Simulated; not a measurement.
All numbers below come from DFT PBE, scalar-relativistic, plane waves, PAW. Settings: cutoff 420 eV, Γ-centred meshes spaced at most about 0.3 Å⁻¹, and about 0.25 Å⁻¹ or finer for metals (2π included), Gaussian smearing. No spin polarisation.

Temperature and zero-point effects are left out.

Question: Which of these relaxed structures of Sn₃C₂ is the lowest in energy?
1.

Space group P-3m1 (No. 164). a = 3.496 Å, b = 3.496 Å, c = 9.339 Å, α = 90.00°, β = 90.00°, γ = 120.00°
```tsv
atom	site	symmetry	x	y	z
Sn	2d	3m.	0.3333	0.6667	0.2064
Sn	1b	-3m.	0.0000	0.0000	0.5000
C	2c	3m.	0.0000	0.0000	0.0721
```

2.

Space group P6/mmm (No. 191). a = 6.678 Å, b = 6.678 Å, c = 2.715 Å, α = 90.00°, β = 90.00°, γ = 120.00°
```
atom  site  symmetry       x       y       z
  Sn    3f       mmm  0.5000  0.0000  0.0000
   C    2e       6mm  0.0000  0.0000  0.2516
```

3.

Space group R-3m:H (No. 166). a = 3.514 Å, b = 3.514 Å, c = 24.272 Å, α = 90.00°, β = 90.00°, γ = 120.00°
```
atom  site  symmetry       x       y       z
  Sn    3a       -3m  0.0000  0.0000  0.0000
  Sn    6c        3m  0.0000  0.0000  0.2215
   C    6c        3m  0.3333  0.6667  0.0644
```

4.

Space group P-3m1 (No. 164). a = 4.255 Å, b = 4.255 Å, c = 23.604 Å, α = 90.00°, β = 90.00°, γ = 120.00°
```csv
atom,site,symmetry,x,y,z
Sn,2c,3m.,0.0000,0.0000,0.2595
Sn,2d,3m.,0.6667,0.3333,0.1851
Sn,2d,3m.,0.3333,0.6667,0.3393
Sn,1b,-3m.,0.0000,0.0000,0.5000
Sn,2d,3m.,0.3333,0.6667,0.5774
C,6g,.2.,0.6667,0.0000,0.0000
```

Answer: 4. The next of these, cell 1, lies 0.61 eV/atom higher. Forms: cell 4 P-3m1; cell 1 P-3m1; cell 2 P6/mmm; cell 3 anti-tetradymite type, R-3m. Counting C atoms around Sn (those within 1.25 times the shortest such distance or 1.15 times the sum of covalent radii, 1.27 where that leaves under three; a plus sign parts nearer from farther groups; the shortest distance is added where it exceeds 1.18 times the sum of covalent radii; a slash parts the counts of unlike sites): cell 4 has Sn 0/6+6 from 4.6 Å/24 from 6.3 Å; cell 1 has Sn 2 from 4.0 Å/3; cell 2 has Sn 4+4 from 3.4 Å; cell 3 has Sn 3/6 from 2.6 Å. Cell 4 holds C–C nets (shortest 1.42 Å); cell 1 holds C–C pairs (shortest 1.35 Å); cell 2 holds C–C chains (shortest 1.35 Å) (bonds between like non-metal atoms; other contacts aren't counted). All come from invented guesses. Even the lowest of the cells shown lies +0.12 eV/atom against the elements.

No dispersion correction is applied, so the spacing and binding between layers, chains or molecules are poorly described (P-3m1 at 24.7 Å³/atom), and this can change margins and order among such cells. Cells relaxed within their symmetry can be saddle points. Some structure types and database cells were kept out of the candidates from the start, so a known form may be missing.
